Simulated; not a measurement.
A free-standing chair-type functionalised monolayer of GeSnFF at its r2SCAN geometry, run at 2 levels of theory. Spin-unpolarised throughout. Whether this structure exists isn't addressed.

The LDA input:
```yaml
crystal:
  lattice:
    - [4.583574609, 0.0, 0.0]
    - [-2.2917873045, 3.9694920515, 0.0]
    - [0.0, 0.0, 32.265466664]
  atoms:
    - { symbol: Ge, position: [0.3333333333, 0.6666666667, 0.3184363291] }
    - { symbol: Sn, position: [0.6666666667, 0.3333333333, 0.3011875059] }
    - { symbol: F, position: [0.3333333333, 0.6666666667, 0.372882505] }
    - { symbol: F, position: [0.6666666667, 0.3333333333, 0.241460006] }
  periodic: [true, true, false]
kpoints:
  mp_grid: { grid: [6, 6, 1] }
  band_path:
    path: [[0.0, 0.0, 0.0], [0.5, 0.0, 0.0], [0.3333333333, 0.3333333333, 0.0]]
    npoints: 1
hamiltonian:
  xc: lda
scf:
  occupations: { method: fermi_dirac, width: 0.02 }
  n_extra_bands: 5
output:
  forces: true
  stress: true
  eigenvalues: true
```

Main results, then, where recorded, the levels near the gap in eV from the Fermi energy (columns number the bands from 0), one row a point of the path (Γ, M, K):
```
Crystal: 4 atoms, lattice volume = 587.053 Å³
Symmetry: 6 space group operations
Space group: P3m1 (ITA 156)
```
```
Basis set: ecut = 420 eV, 11573 PW (Γ)
k-points: 7 of 36 (time reversal used)
SCF converged after 8 iterations
Free energy (F): -11681.951281 eV
Internal energy: -11681.949741 eV  (E = F + TS)
E sigma→0 (E₀):  -11681.950511 eV
Entropy (-TS):   -0.001540 eV (-0.385 meV/atom)
Fermi energy:    -7.116231 eV
--- Forces (eV/Å), atoms counted from 1 ---
  atom   1  Ge      0.00000      0.00000      0.05901
  atom   2  Sn      0.00000      0.00000    -0.05397
  atom   3  F       0.00000      0.00000    -0.19391
  atom   4  F       0.00000      0.00000      0.19062
--- 2D stress c σ (N/m, compression-positive) ---
       -0.484481       0.000000       0.000000
        0.000000      -0.484481       0.000000
        0.000000       0.000000       0.000000
  P = ½ c Tr σ = -0.4845 N/m
```
```tsv
band_16	band_17	band_18	band_19	band_20	band_21	band_22	band_23
-4.203	-3.439	-3.439	-0.573	0.000	0.000	1.808	3.664
-4.471	-3.503	-3.466	-3.126	-0.971	1.299	3.384	4.499
-4.554	-3.638	-3.329	-3.239	-1.855	4.079	4.090	4.516
```

With LDA the gap closes, the bands meeting at Γ.

Q: Another run on the same cell gave
```
Basis set: ecut = 500 eV, 14967 PW (Γ)
k-points: 7 of 36 (time reversal used)
SCF converged after 7 iterations
Free energy (F): -11960.739393 eV
Internal energy: -11960.737852 eV  (E = F + TS)
E sigma→0 (E₀):  -11960.738623 eV
Entropy (-TS):   -0.001540 eV (-0.385 meV/atom)
Fermi energy:    -7.122841 eV
--- Forces (eV/Å), atoms counted from 1 ---
  atom   1  Ge      0.00000      0.00000    -0.00046
  atom   2  Sn      0.00000      0.00000      0.00052
  atom   3  F       0.00000      0.00000      0.00068
  atom   4  F       0.00000      0.00000    -0.00046
--- 2D stress c σ (N/m, compression-positive) ---
        0.005292       0.000000       0.000000
        0.000000       0.005292       0.000000
        0.000000       0.000000       0.000000
  P = ½ c Tr σ = 0.0053 N/m
```
```tsv
band_16	band_17	band_18	band_19	band_20	band_21	band_22	band_23
-4.326	-3.640	-3.640	-0.251	0.000	0.000	2.338	3.961
-4.673	-3.701	-3.633	-3.292	-1.040	1.596	3.921	5.054
-4.732	-3.827	-3.472	-3.433	-1.969	4.562	4.583	5.044
```
Which level of theory and mesh gave it?

A: It is r2SCAN, on 6×6×1; the blocks that differ from the first input, but for the band path:
```yaml
hamiltonian:
  xc: r2scan
```
With r2SCAN the gap closes, the bands meeting at Γ. The mean stress is close to zero (0.01 N/m).

Totals of different functionals can't be compared.

No spin-orbit coupling is included; it can move band edges with weight on the heavy atoms by tenths of an eV.

Timing: 5 timed runs behind this (inputs of 4 atoms) needed 4.6 to 67 s of wall time each (median 13 s), on 4 threads of Arm Neoverse V1. Of these: LDA single point, 4.6 s; r2SCAN single point, 13 s; r2SCAN relaxation, 67 s. Launch command: `dft run input.yaml --threads 4 --pin off --max-ram 5529MiB --backend cpu --events-out ev --progress --plain --runs-dir out`. The times give a sense of scale, and aren't a controlled comparison. The hosts were shared with other jobs. The program was a development build.
